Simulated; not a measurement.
An input (plane waves, PAW) for LuAu in the CsCl-type structure that has something wrong with it:

```yaml
crystal:
  lattice:
    - [3.5053325704, 0.0, 0.0]
    - [0.0, 3.5053325704, 0.0]
    - [0.0, 0.0, 3.5053325704]
  atoms:
    - { symbol: Lu, position: [0.0, 0.0, 0.0] }
    - { symbol: Au, position: [0.5, 0.5, 0.5] }
basis:
  ecutwfc: 500
  ecutrho_ratio: 4
kpoints:
  mp_grid: { grid: [10, 10, 10] }
hamiltonian:
  xc: r2scan
scf:
  occupations: { method: gaussian, width: 0.05 }
  max_iter: 100
output:
  forces: true
  stress: true
total_charge: -4
```

Launched as:
```sh
dft run input.yaml --threads 2 --pin off --max-ram 2662MiB --backend cpu --events-out ev --progress --plain --runs-dir out
```

What the program printed:

SCF trace (energy estimate counted from the last row):
| iteration | ΔE (eV) | density residual (eV) |
| --- | --- | --- |
| 1 | -186.726 | 2.16e3 |
| 2 | -600.863 | 9.57e2 |
| 3 | -118.123 | 7.85e1 |
| 4 | 3.227 | 1.55e1 |
| 5 | 0.691 | 1.31e1 |
| 6 | -0.572 | 2.75e0 |
| 7 | -0.737 | 1.45e0 |
| 8 | -0.079 | 3.26e-1 |
| 9 | -0.020 | 8.19e-2 |
| 10 | -1.6e-03 | 1.44e-3 |
| 11 | -1.5e-04 | 2.57e-4 |
| 12 | 0.000 | 9.77e-7 |
| 13 | 0.000 | 1.17e-7 |
| 14 | 0.000 | 7.96e-9 |

```
SCF 1 converged in 14 iterations: F = -27833.422402 eV  dr2 = 7.96e-9
SCF converged after 14 iterations
Free energy (F): -27833.422402 eV
E sigma→0 (E₀):  -27833.421124 eV
Entropy (-TS):   -0.002556 eV (-1.278 meV/atom)
Fermi energy:    19.855542 eV
--- Forces (eV/Å), atoms counted from 1 ---
  atom   1  Lu     0.00000000     0.00000000     0.00000000
  atom   2  Au     0.00000000     0.00000000     0.00000000
--- Stress (GPa, compression-positive) ---
      -31.065604       0.000000       0.000000
        0.000000     -31.065604       0.000000
        0.000000       0.000000     -31.065604
  P = ⅓ Tr σ = -31.0656 GPa (-310.656 kbar)
```

Q: What is wrong with it?

A: A charge that the system can't hold. Against the sound input: total_charge: -4 (the cap on iterations is only a precaution).

The run converged all the same; its pressure of -31 GPa shows the fault against the sound run's. The net charge is balanced by a uniform background. Run time: 8.3 s on 2 threads of Arm Neoverse V2, with other jobs on the host, peak memory 0.46 GiB. The run before the change (r²SCAN, 500 eV, 10×10×10 mesh) gave:

| run | P (GPa) | gap on the mesh (eV) | cell moment (μB) | largest force component (eV/Å) |
| --- | --- | --- | --- | --- |
| sound | 0.0 | metal | – | 0.000 |
| spoiled | -31.1 | metal | – | 0.000 |

The start was a prototype's sites filled with these elements; the Crystallography Open Database holds the compound in this structure.
